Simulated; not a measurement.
# How the conductance of Ti/MgO/TiB2 changes with thickness, part 5 of 6

Wanted: T(E), the conductance and its decay constant for Ti/MgO/TiB2. The lower electrode is Ti hcp(0001), the upper one TiB2 AlB2(0001); the barrier is MgO rock salt(111) (Mg and Mg faces). In the first transport cell, after relaxation, the nearest pair of electrode and barrier is Ti–Mg at 3.08 Å, at a slant, at the lower face and B–Mg at 2.19 Å, along the normal, at the upper one. All share a net of side 2.93 Å, which strains the lower electrode by +0.0 %, the upper one by -3.3 % and the barrier by -2.5 %, against typed lattice constants near PBE's. The first steps treat the bulk electrodes alone.

PBE DFT, plane waves, PAW files (the session's first sound run).

So far, channels of the lower lead: step 5 (transmission over a wide range of energy) 0.593; step 7 (conductance on a fine mesh, 41 atoms) 0.648. Also transmission at the Fermi level (a spin, zone mean): step 5 1.5e-4; step 6 (conductance, atomic planes in the barrier 5, gap between the electrodes 9.68 Å) 6.8e-4; step 7 1.4e-4.

**8. Conductance on a fine mesh, atomic planes in the barrier 9, gap between the electrodes 14.64 Å**

Level of this step: PBE DFT, plane waves, PAW files; ballistic transmission by layer matching between semi-infinite leads.

System of this step: Ti/MgO/TiB2. The cell holds 43 atoms: 18 Ti, 5 Mg, 4 O and 16 B. Its edges and angles: a = 2.930 Å, b = 2.930 Å, c = 74.776 Å, α = 90.0°, β = 90.0°, γ = 120.0°. Regions: left electrode, 11 atoms (11 Ti); barrier, 9 atoms (5 Mg and 4 O); right electrode, 23 atoms (16 B and 7 Ti). Vacuum lies along c.

Barrier layers are added or taken out in the middle, and the relaxed faces stay.

Input file input.yaml:

```yaml
crystal:
  lattice:
    - [2.93, 0.0, 0.0]
    - [-1.465, 2.5374544331, 0.0]
    - [0.0, 0.0, 74.7764689955]
  atoms:
    - { symbol: Ti, position: [0.33333333, 0.66666667, 0.0936123368] }
    - { symbol: Ti, position: [0.0, 0.0, 0.1248179899] }
    - { symbol: Ti, position: [0.33333333, 0.66666667, 0.1560236431] }
    - { symbol: Ti, position: [0.0, 0.0, 0.1872292962] }
    - { symbol: Ti, position: [0.33333333, 0.66666667, 0.2184349494] }
    - { symbol: Ti, position: [0.0, 0.0, 0.2496406025] }
    - { symbol: Ti, position: [0.33333333, 0.66666667, 0.2808462556] }
    - { symbol: Ti, position: [0.0, 0.0, 0.3120519088] }
    - { symbol: Ti, position: [0.33333333, 0.66666667, 0.3432575619] }
    - { symbol: Ti, position: [0.0, 0.0, 0.374463215] }
    - { symbol: Ti, position: [0.33333333, 0.66666667, 0.4045787988] }
    - { symbol: Mg, position: [0.66666667, 0.33333333, 0.4390228159] }
    - { symbol: O, position: [0.0, 0.0, 0.4566882428] }
    - { symbol: Mg, position: [0.33333333, 0.66666667, 0.4727033226] }
    - { symbol: O, position: [0.66666667, 0.33333333, 0.4897971054] }
    - { symbol: Mg, position: [0.0, 0.0, 0.5058477796] }
    - { symbol: O, position: [0.33333333, 0.66666667, 0.5229415624] }
    - { symbol: Mg, position: [0.66666667, 0.33333333, 0.5389922366] }
    - { symbol: O, position: [0.0, 0.0, 0.5560472239] }
    - { symbol: Mg, position: [0.33333333, 0.66666667, 0.5721483309] }
    - { symbol: B, position: [0.33333333, 0.66666667, 0.6013813823] }
    - { symbol: B, position: [0.66666667, 0.33333333, 0.5992872695] }
    - { symbol: Ti, position: [0.0, 0.0, 0.6217306025] }
    - { symbol: B, position: [0.33333333, 0.66666667, 0.6436272995] }
    - { symbol: B, position: [0.66666667, 0.33333333, 0.6436272995] }
    - { symbol: Ti, position: [0.0, 0.0, 0.6655239965] }
    - { symbol: B, position: [0.33333333, 0.66666667, 0.6874206934] }
    - { symbol: B, position: [0.66666667, 0.33333333, 0.6874206934] }
    - { symbol: Ti, position: [0.0, 0.0, 0.7093173904] }
    - { symbol: B, position: [0.33333333, 0.66666667, 0.7312140874] }
    - { symbol: B, position: [0.66666667, 0.33333333, 0.7312140874] }
    - { symbol: Ti, position: [0.0, 0.0, 0.7531107844] }
    - { symbol: B, position: [0.33333333, 0.66666667, 0.7750074814] }
    - { symbol: B, position: [0.66666667, 0.33333333, 0.7750074814] }
    - { symbol: Ti, position: [0.0, 0.0, 0.7969041783] }
    - { symbol: B, position: [0.33333333, 0.66666667, 0.8188008753] }
    - { symbol: B, position: [0.66666667, 0.33333333, 0.8188008753] }
    - { symbol: Ti, position: [0.0, 0.0, 0.8406975723] }
    - { symbol: B, position: [0.33333333, 0.66666667, 0.8625942693] }
    - { symbol: B, position: [0.66666667, 0.33333333, 0.8625942693] }
    - { symbol: Ti, position: [0.0, 0.0, 0.8844909662] }
    - { symbol: B, position: [0.33333333, 0.66666667, 0.9063876632] }
    - { symbol: B, position: [0.66666667, 0.33333333, 0.9063876632] }
kpoints:
  mp_grid: { grid: [12, 12, 1] }
scf:
  occupations: { method: fermi_dirac, width: 0.1 }
  max_iter: 150
hamiltonian:
  xc: pbe
output:
  transmission:
    kmesh: [36, 36]
    e_range: [-0.26, 0.27]
    de: 0.0375
    leads: [[4, 6], [31, 34]]
```

The run is started by

```bash
$ dft run input.yaml --threads 4 --pin off --max-ram 18432MiB --backend cpu --events-out ev --progress --plain --runs-dir out
```

Numbers of over 12 decimals in the logs are rounded to 6 here.

The program printed:

```text
[...]
Crystal: 43 atoms, lattice volume = 555.944 Å³
Basis set: ecut = 420 eV, 10749 PW (Γ)
Bands: 212, of which v1, the nominal top of the filled ones, is band 169 counted from 1 (168 counted from 0)
Symmetry: 6 space group operations
[...]
k-points: 19 of 144 (time reversal used)
[...]
channels       : 6.666667e-1 a spin
[...]
slowest decay  : 0.0263 /Å at (0.2222, 0.2222)
[...]
filled         : 89.3 meV under the level at which it is neutral
    channels       : 2.692901e-1 a spin
[...]
slowest decay  : 0.0238 /Å at (0.3889, 0.1389)
  junction   : crystal 0 to crystal 1, 19.14 to 54.56 Å
    transmission   : 3.280445e-5 a spin
[...]
resistance     : 2.9634e1 Ω µm² beyond half of each lead's own
[key lines of the parts left out:]
SCF converged after 13 iterations
Free energy (F): -59407.060689 eV
Fermi energy:    10.746392 eV
```

Elapsed: 4.8 min, on 4 threads of Arm Neoverse V1, shared host; peak memory 3.4 GiB.

One spin. The transmission, zone mean by energy, zero at the Fermi level:

| energy (eV) | transmission, zone mean |
| --- | --- |
| -0.260 | 6.9e-6 |
| -0.223 | 7.9e-6 |
| -0.185 | 1.0e-5 |
| -0.147 | 1.4e-5 |
| -0.110 | 1.7e-5 |
| -0.072 | 2.1e-5 |
| -0.035 | 2.8e-5 |
| 0.003 | 3.3e-5 |
| 0.040 | 3.8e-5 |
| 0.077 | 4.1e-5 |
| 0.115 | 4.4e-5 |
| 0.152 | 4.6e-5 |
| 0.190 | 5.0e-5 |
| 0.228 | 5.1e-5 |
| 0.265 | 5.5e-5 |

G = 3.4e10 S/m² (1/G = 29.6 Ω µm²), 0.23 times the step before of this kind. The largest error estimate is 34 %, from the leads' potential steps. In the worse lead the potential repeats within 32 meV, which the program flags as too much for a lead, so G carries that doubt.

**9. Conductance, atomic planes in the barrier 11, gap between the electrodes 17.12 Å**

System of this step: Ti/MgO/TiB2. The cell holds 45 atoms: 18 Ti, 6 Mg, 5 O and 16 B. Cell: a = 2.930 Å, b = 2.930 Å, c = 77.255 Å, α = 90.0°, β = 90.0°, γ = 120.0°. Regions: left electrode, 11 atoms (11 Ti); barrier, 11 atoms (6 Mg and 5 O); right electrode, 23 atoms (16 B and 7 Ti). Vacuum lies along c.

Barrier layers are added or taken out in the middle, and the relaxed faces stay.

Input file input.yaml:

```yaml
crystal:
  lattice:
    - [2.93, 0.0, 0.0]
    - [-1.465, 2.5374544331, 0.0]
    - [0.0, 0.0, 77.2548944575]
  atoms:
    - { symbol: Ti, position: [0.33333333, 0.66666667, 0.0906091459] }
    - { symbol: Ti, position: [0.0, 0.0, 0.1208136859] }
    - { symbol: Ti, position: [0.33333333, 0.66666667, 0.151018226] }
    - { symbol: Ti, position: [0.0, 0.0, 0.181222766] }
    - { symbol: Ti, position: [0.33333333, 0.66666667, 0.2114273061] }
    - { symbol: Ti, position: [0.0, 0.0, 0.2416318462] }
    - { symbol: Ti, position: [0.33333333, 0.66666667, 0.2718363862] }
    - { symbol: Ti, position: [0.0, 0.0, 0.3020409263] }
    - { symbol: Ti, position: [0.33333333, 0.66666667, 0.3322454663] }
    - { symbol: Ti, position: [0.0, 0.0, 0.3624500064] }
    - { symbol: Ti, position: [0.33333333, 0.66666667, 0.3915994477] }
    - { symbol: Mg, position: [0.66666667, 0.33333333, 0.4249384614] }
    - { symbol: O, position: [0.0, 0.0, 0.4420371611] }
    - { symbol: Mg, position: [0.33333333, 0.66666667, 0.4575384588] }
    - { symbol: O, position: [0.66666667, 0.33333333, 0.4740838535] }
    - { symbol: Mg, position: [0.0, 0.0, 0.4896196037] }
    - { symbol: O, position: [0.33333333, 0.66666667, 0.5061649984] }
    - { symbol: Mg, position: [0.66666667, 0.33333333, 0.5217007486] }
    - { symbol: O, position: [0.0, 0.0, 0.5382461432] }
    - { symbol: Mg, position: [0.33333333, 0.66666667, 0.5537818935] }
    - { symbol: O, position: [0.66666667, 0.33333333, 0.5702897372] }
    - { symbol: Mg, position: [0.0, 0.0, 0.5858743023] }
    - { symbol: B, position: [0.0, 0.0, 0.6141695239] }
    - { symbol: B, position: [0.33333333, 0.66666667, 0.6121425927] }
    - { symbol: Ti, position: [0.66666667, 0.33333333, 0.6338659179] }
    - { symbol: B, position: [0.0, 0.0, 0.6550601437] }
    - { symbol: B, position: [0.33333333, 0.66666667, 0.6550601437] }
    - { symbol: Ti, position: [0.66666667, 0.33333333, 0.6762543696] }
    - { symbol: B, position: [0.0, 0.0, 0.6974485955] }
    - { symbol: B, position: [0.33333333, 0.66666667, 0.6974485955] }
    - { symbol: Ti, position: [0.66666667, 0.33333333, 0.7186428213] }
    - { symbol: B, position: [0.0, 0.0, 0.7398370472] }
    - { symbol: B, position: [0.33333333, 0.66666667, 0.7398370472] }
    - { symbol: Ti, position: [0.66666667, 0.33333333, 0.7610312731] }
    - { symbol: B, position: [0.0, 0.0, 0.7822254989] }
    - { symbol: B, position: [0.33333333, 0.66666667, 0.7822254989] }
    - { symbol: Ti, position: [0.66666667, 0.33333333, 0.8034197248] }
    - { symbol: B, position: [0.0, 0.0, 0.8246139507] }
    - { symbol: B, position: [0.33333333, 0.66666667, 0.8246139507] }
    - { symbol: Ti, position: [0.66666667, 0.33333333, 0.8458081765] }
    - { symbol: B, position: [0.0, 0.0, 0.8670024024] }
    - { symbol: B, position: [0.33333333, 0.66666667, 0.8670024024] }
    - { symbol: Ti, position: [0.66666667, 0.33333333, 0.8881966283] }
    - { symbol: B, position: [0.0, 0.0, 0.9093908541] }
    - { symbol: B, position: [0.33333333, 0.66666667, 0.9093908541] }
kpoints:
  mp_grid: { grid: [12, 12, 1] }
scf:
  occupations: { method: fermi_dirac, width: 0.1 }
  max_iter: 150
hamiltonian:
  xc: pbe
output:
  transmission:
    kmesh: [36, 36]
    e_range: [-0.26, 0.27]
    de: 0.0375
    leads: [[4, 6], [33, 36]]
```

The program printed:

```text
[...]
Crystal: 45 atoms, lattice volume = 574.370 Å³
Basis set: ecut = 420 eV, 11071 PW (Γ)
Bands: 222, of which v1, the nominal top of the filled ones, is band 177 counted from 1 (176 counted from 0)
Symmetry: 6 space group operations
[...]
k-points: 19 of 144 (time reversal used)
[...]
channels       : 6.481481e-1 a spin
[...]
slowest decay  : 0.0082 /Å at (0.1389, 0.0833)
[...]
filled         : 89.3 meV under the level at which it is neutral
    channels       : 2.692901e-1 a spin
[...]
slowest decay  : 0.0238 /Å at (0.3889, 0.1389)
  junction   : crystal 0 to crystal 1, 18.20 to 57.04 Å
    transmission   : 7.808404e-6 a spin
[...]
resistance     : 1.2342e2 Ω µm² beyond half of each lead's own
[key lines of the parts left out:]
SCF converged after 13 iterations
Free energy (F): -61901.162066 eV
Fermi energy:    10.798379 eV
```

Elapsed: 5.8 min, on 4 threads; peak memory 3.6 GiB.

One spin. The transmission, zone mean by energy, zero at the Fermi level:

| energy (eV) | transmission, zone mean |
| --- | --- |
| -0.260 | 1.0e-6 |
| -0.223 | 1.2e-6 |
| -0.185 | 1.7e-6 |
| -0.147 | 2.5e-6 |
| -0.110 | 3.3e-6 |
| -0.072 | 4.4e-6 |
| -0.035 | 6.3e-6 |
| 0.003 | 7.8e-6 |
| 0.040 | 9.5e-6 |
| 0.077 | 1.0e-5 |
| 0.115 | 1.2e-5 |
| 0.152 | 1.3e-5 |
| 0.190 | 1.5e-5 |
| 0.228 | 1.5e-5 |
| 0.265 | 1.7e-5 |

G = 8.1e9 S/m² (1/G = 123 Ω µm²), 0.24 times the step before of this kind. The largest error estimate is 58 %, from the leads' potential steps. In the worse lead the potential repeats within 53 meV, which the program flags as too much for a lead, so G carries that doubt.

**10. Conductance, atomic planes in the barrier 13, gap between the electrodes 19.59 Å**

System of this step: Ti/MgO/TiB2. The cell holds 47 atoms: 18 Ti, 7 Mg, 6 O and 16 B. Its edges and angles: a = 2.930 Å, b = 2.930 Å, c = 79.733 Å, α = 90.0°, β = 90.0°, γ = 120.0°. Regions: left electrode, 11 atoms (11 Ti); barrier, 13 atoms (7 Mg and 6 O); right electrode, 23 atoms (16 B and 7 Ti). Vacuum lies along c.

Barrier layers are added or taken out in the middle, and the relaxed faces stay.

Input file input.yaml:

```yaml
crystal:
  lattice:
    - [2.93, 0.0, 0.0]
    - [-1.465, 2.5374544331, 0.0]
    - [0.0, 0.0, 79.7333199195]
  atoms:
    - { symbol: Ti, position: [0.33333333, 0.66666667, 0.0877926569] }
    - { symbol: Ti, position: [0.0, 0.0, 0.117058321] }
    - { symbol: Ti, position: [0.33333333, 0.66666667, 0.146323985] }
    - { symbol: Ti, position: [0.0, 0.0, 0.1755896491] }
    - { symbol: Ti, position: [0.33333333, 0.66666667, 0.2048553131] }
    - { symbol: Ti, position: [0.0, 0.0, 0.2341209772] }
    - { symbol: Ti, position: [0.33333333, 0.66666667, 0.2633866412] }
    - { symbol: Ti, position: [0.0, 0.0, 0.2926523053] }
    - { symbol: Ti, position: [0.33333333, 0.66666667, 0.3219179693] }
    - { symbol: Ti, position: [0.0, 0.0, 0.3511836334] }
    - { symbol: Ti, position: [0.33333333, 0.66666667, 0.3794269953] }
    - { symbol: Mg, position: [0.66666667, 0.33333333, 0.4117297012] }
    - { symbol: O, position: [0.0, 0.0, 0.428296906] }
    - { symbol: Mg, position: [0.33333333, 0.66666667, 0.4433163624] }
    - { symbol: O, position: [0.66666667, 0.33333333, 0.459347461] }
    - { symbol: Mg, position: [0.0, 0.0, 0.474400299] }
    - { symbol: O, position: [0.33333333, 0.66666667, 0.4904313976] }
    - { symbol: Mg, position: [0.66666667, 0.33333333, 0.5054842356] }
    - { symbol: O, position: [0.0, 0.0, 0.5215153342] }
    - { symbol: Mg, position: [0.33333333, 0.66666667, 0.5365681722] }
    - { symbol: O, position: [0.66666667, 0.33333333, 0.5525992709] }
    - { symbol: Mg, position: [0.0, 0.0, 0.5676521088] }
    - { symbol: O, position: [0.33333333, 0.66666667, 0.5836468238] }
    - { symbol: Mg, position: [0.66666667, 0.33333333, 0.5987469592] }
    - { symbol: B, position: [0.66666667, 0.33333333, 0.626162654] }
    - { symbol: B, position: [0.0, 0.0, 0.6241987277] }
    - { symbol: Ti, position: [0.33333333, 0.66666667, 0.6452468065] }
    - { symbol: B, position: [0.66666667, 0.33333333, 0.6657822324] }
    - { symbol: B, position: [0.0, 0.0, 0.6657822324] }
    - { symbol: Ti, position: [0.33333333, 0.66666667, 0.6863176583] }
    - { symbol: B, position: [0.66666667, 0.33333333, 0.7068530841] }
    - { symbol: B, position: [0.0, 0.0, 0.7068530841] }
    - { symbol: Ti, position: [0.33333333, 0.66666667, 0.72738851] }
    - { symbol: B, position: [0.66666667, 0.33333333, 0.7479239359] }
    - { symbol: B, position: [0.0, 0.0, 0.7479239359] }
    - { symbol: Ti, position: [0.33333333, 0.66666667, 0.7684593618] }
    - { symbol: B, position: [0.66666667, 0.33333333, 0.7889947877] }
    - { symbol: B, position: [0.0, 0.0, 0.7889947877] }
    - { symbol: Ti, position: [0.33333333, 0.66666667, 0.8095302136] }
    - { symbol: B, position: [0.66666667, 0.33333333, 0.8300656395] }
    - { symbol: B, position: [0.0, 0.0, 0.8300656395] }
    - { symbol: Ti, position: [0.33333333, 0.66666667, 0.8506010654] }
    - { symbol: B, position: [0.66666667, 0.33333333, 0.8711364913] }
    - { symbol: B, position: [0.0, 0.0, 0.8711364913] }
    - { symbol: Ti, position: [0.33333333, 0.66666667, 0.8916719172] }
    - { symbol: B, position: [0.66666667, 0.33333333, 0.9122073431] }
    - { symbol: B, position: [0.0, 0.0, 0.9122073431] }
kpoints:
  mp_grid: { grid: [12, 12, 1] }
scf:
  occupations: { method: fermi_dirac, width: 0.1 }
  max_iter: 150
hamiltonian:
  xc: pbe
output:
  transmission:
    kmesh: [36, 36]
    e_range: [-0.26, 0.27]
    de: 0.0375
    leads: [[4, 6], [35, 38]]
```

The program printed:

```text
[...]
Crystal: 47 atoms, lattice volume = 592.797 Å³
Basis set: ecut = 420 eV, 11475 PW (Γ)
Bands: 232, of which v1, the nominal top of the filled ones, is band 185 counted from 1 (184 counted from 0)
Symmetry: 6 space group operations
[...]
k-points: 19 of 144 (time reversal used)
[...]
channels       : 6.481481e-1 a spin
[...]
slowest decay  : 0.0085 /Å at (0.1389, 0.0833)
[...]
filled         : 89.2 meV under the level at which it is neutral
    channels       : 2.692901e-1 a spin
[...]
slowest decay  : 0.0237 /Å at (0.3889, 0.1389)
  junction   : crystal 0 to crystal 1, 18.20 to 59.51 Å
    transmission   : 1.925310e-6 a spin
[...]
resistance     : 5.0065e2 Ω µm² beyond half of each lead's own
[key lines of the parts left out:]
SCF converged after 13 iterations
Free energy (F): -64395.264297 eV
Fermi energy:    10.847048 eV
```

The job ended after 6.1 min (4 threads; peak memory 3.8 GiB).

G = 2.0e9 S/m² (1/G = 501 Ω µm²), 0.25 times the step before of this kind. The largest error estimate is 60 %, from the leads' potential steps. In the worse lead the potential repeats within 53 meV, which the program flags as too much for a lead, so G carries that doubt.

**11. Side by side**

Times are for 4 threads of Arm Neoverse V1, shared host. The runs compared:

| no. | gap between the electrodes (Å) | junction conductance (S/m²) | resistance-area product beyond the leads (Ω um²) | time | memory (GiB) |
| --- | --- | --- | --- | --- | --- |
| 1 | 9.68 | 7.01e11 | 1.425 | 4.3 min | 2.9 |
| 2 | 12.16 | 1.46e11 | 6.857 | 5 min | 3.1 |
| 3 | 14.64 | 3.37e10 | 29.63 | 4.8 min | 3.4 |
| 4 | 17.12 | 8.10e9 | 123.4 | 5.8 min | 3.6 |
| 5 | 19.59 | 2.00e9 | 500.6 | 6.1 min | 3.8 |

The runs together. Transmission, zone mean against energy, zero at the Fermi level:

| energy (eV) | 9.68 | 12.16 | 14.64 | 17.12 | 19.59 |
| --- | --- | --- | --- | --- | --- |
| -0.260 | 3.3e-4 | 4.7e-5 | 6.9e-6 | 1.0e-6 | 1.5e-7 |
| -0.223 | 3.4e-4 | 5.1e-5 | 7.9e-6 | 1.2e-6 | 2.0e-7 |
| -0.185 | 3.8e-4 | 6.2e-5 | 1.0e-5 | 1.7e-6 | 2.8e-7 |
| -0.147 | 4.6e-4 | 7.9e-5 | 1.4e-5 | 2.5e-6 | 4.7e-7 |
| -0.110 | 4.9e-4 | 9.0e-5 | 1.7e-5 | 3.3e-6 | 6.4e-7 |
| -0.072 | 5.0e-4 | 1.0e-4 | 2.1e-5 | 4.4e-6 | 9.6e-7 |
| -0.035 | 6.3e-4 | 1.3e-4 | 2.8e-5 | 6.3e-6 | 1.4e-6 |
| 0.003 | 6.8e-4 | 1.4e-4 | 3.3e-5 | 7.8e-6 | 1.9e-6 |
| 0.040 | 7.2e-4 | 1.6e-4 | 3.8e-5 | 9.5e-6 | 2.4e-6 |
| 0.077 | 7.2e-4 | 1.6e-4 | 4.1e-5 | 1.0e-5 | 2.8e-6 |
| 0.115 | 7.1e-4 | 1.7e-4 | 4.4e-5 | 1.2e-5 | 3.3e-6 |
| 0.152 | 7.5e-4 | 1.7e-4 | 4.6e-5 | 1.3e-5 | 3.8e-6 |
| 0.190 | 8.4e-4 | 1.8e-4 | 5.0e-5 | 1.5e-5 | 4.4e-6 |
| 0.228 | 8.6e-4 | 1.8e-4 | 5.1e-5 | 1.5e-5 | 4.8e-6 |
| 0.265 | 9.3e-4 | 1.9e-4 | 5.5e-5 | 1.7e-5 | 5.5e-6 |

**12. Decay with thickness**

This step: Fit of the logarithm of the conductance against the barrier's thickness, from PBE DFT, plane waves, PAW files.

No new run: the logarithm is fitted against the thickness.

Numbers from this step:

```yaml
decay_constant_of_the_conductance: 0.59 Å⁻¹
r_m_s_misfit_of_ln_g: 0.05
```

From the end points alone, β = ln(7.01e+11 / 2e+09) / 9.91 Å = 5.86 / 9.91 Å = 0.59 Å⁻¹. One end point carries an error estimate of 60 %; a factor of 1.6 on it would move β by 0.05 Å⁻¹.

(Part 5 of 6 ends here.)

[Logs are printed without paths, hosts, clocks, repeated set-up lines and the standing remarks that a program may print on its own settings, such as how far it seeks lower states.]

[Hosts, paths, dates, database ids (printed as entryN), source tags and the programs' standing remarks are cut or masked in the printed files.]
